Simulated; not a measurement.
# AgAuCl₄: reading a single point

```xyz
12
Lattice="0.0075 4.1781 -0.0046 3.1188 -2.0896 5.6168 10.3548 2.1137 -5.6401" Properties=species:S:1:pos:R:3 pbc="T T T"
Cl    1.8960    1.3513   -0.1586
Cl    4.8406    3.3183    0.0129
Cl   11.5726    2.9260    0.0523
Cl    8.6874    0.7910   -0.1940
Cl   10.4780    2.3066   -3.3089
Cl    6.5980    2.2467   -2.3409
Cl    3.0529    1.9708    3.2693
Cl    6.7897    1.9054    2.2341
Au    8.5048    4.1540   -2.8159
Ag    4.9851   -0.0361    2.8861
Au    3.1973    1.9934    5.5542
Ag    6.7090    2.1466   -0.0178
```

Single point with PBE, no spin polarisation. Cutoff 420 eV, PAW datasets, 5×3×2 (shifted by 0, 0, 0.5 steps) k mesh, fermi-dirac filling (width 0.1 eV).

(1) What is the formation energy?

(2) Which atom feels the largest force, and which way?

(3) Metal or insulator? Give the gap.

(4) Describe some of the short contacts.

Origin: a cell with a point defect, so it need not be a known compound. Caveats: an odd or shifted mesh can miss the band edges, so this level's true gap may be smaller; no spin-orbit coupling, which can shift this gap by tenths of an eV; atoms or cell far from equilibrium.

Results:

(1) -0.26 eV an atom against the elements' usual phases (free molecules for gases, crystals otherwise, with no correction for O₂ or N₂), so it is bound against them; other compounds may still compete. Relaxing would lower it.

(2) The largest is on Ag12: 1.92 eV/Å, components (1.43, -1.04, -0.76). It makes 157° with the line to a nearest neighbour, Cl2 at 2.21 Å, pointing away from it.

(3) The gap on the k mesh is 0.45 eV; the mesh may miss the band edges, so the true gap of this level can be smaller.

(4) Cl–Ag at 2.21 Å: least valence density 0.77 e/Å³ and ELF 0.35 there. Cl–Au at 2.29 Å: least valence density 0.75 e/Å³ and ELF 0.39 there. These are pseudo-fields; inside the PAW spheres they differ from the all-electron ones.

The run behind this (12 atoms in its input) took 2.7 min of wall time on 2 threads (processor not recorded). The program was a development build.
